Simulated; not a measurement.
## Electrostatic potentials at the Ti nuclei in TiO under strain

Cell: a structure deposited in the COD, relaxed with PBE at fixed cell and then changed (z compressed by 2 %, ions relaxed).

```cif
data_structure
_symmetry_space_group_name_H-M 'P 1'
_symmetry_Int_Tables_number 1
_cell_length_a 5.1086
_cell_length_b 5.1086
_cell_length_c 5.7486
_cell_angle_alpha 106.286
_cell_angle_beta 106.286
_cell_angle_gamma 47.832
_cell_volume 105.83
loop_
_atom_site_label
_atom_site_type_symbol
_atom_site_fract_x
_atom_site_fract_y
_atom_site_fract_z
_atom_site_occupancy
Ti1 Ti 0.00000 0.00000 0.50000 1
Ti2 Ti 0.33854 0.33854 0.17413 1
Ti3 Ti 0.66146 0.66146 0.82587 1
Ti4 Ti 0.34941 0.34941 0.67423 1
Ti5 Ti 0.65059 0.65059 0.32577 1
O6 O 0.16982 0.16982 0.34042 1
O7 O 0.83018 0.83018 0.65958 1
O8 O 0.17169 0.17169 0.83226 1
O9 O 0.82831 0.82831 0.16774 1
O10 O 0.50000 0.50000 0.00000 1
```

Sites (sets of like atoms) are named by element and the number of their first atom in this list.

Level of theory: DFT, PBE, plane waves and PAW, scalar-relativistic, collinear spin, 420 eV cutoff, Γ-centred 10×10×7 k-points, Fermi–Dirac smearing 0.05 eV. Start moments as typed (μB): 2 on each Ti, none on the rest.

The potential at a nucleus is that of all electrons and the other nuclei. A higher potential binds the core electrons more strongly, so differences between sites of one element are the initial-state part of core-level shifts.

(1) Rank the Ti sites by the potential at the nucleus, lowest first, and give each against the lowest.
A. atom 1: 4 O at 2.06–2.08 Å
B. atom 2: 5 O at 2.05–2.10 Å
C. atom 4: 5 O at 1.97–2.13 Å

Results:

(1) A (0.00 V), C (0.44 V), B (0.58 V).

The start moments die out, and the run ends without spin.

The run behind this (10 atoms in its input) took 94 s of wall time on 4 threads of Intel Xeon 6975P-C (Granite Rapids), with a peak memory of 2.2 GiB. The command was `dft run input.yaml --threads 4 --pin off --max-ram 8192MiB --backend cpu --events-out ev --progress --plain --runs-dir out`. The host was shared, and the program was a development build.
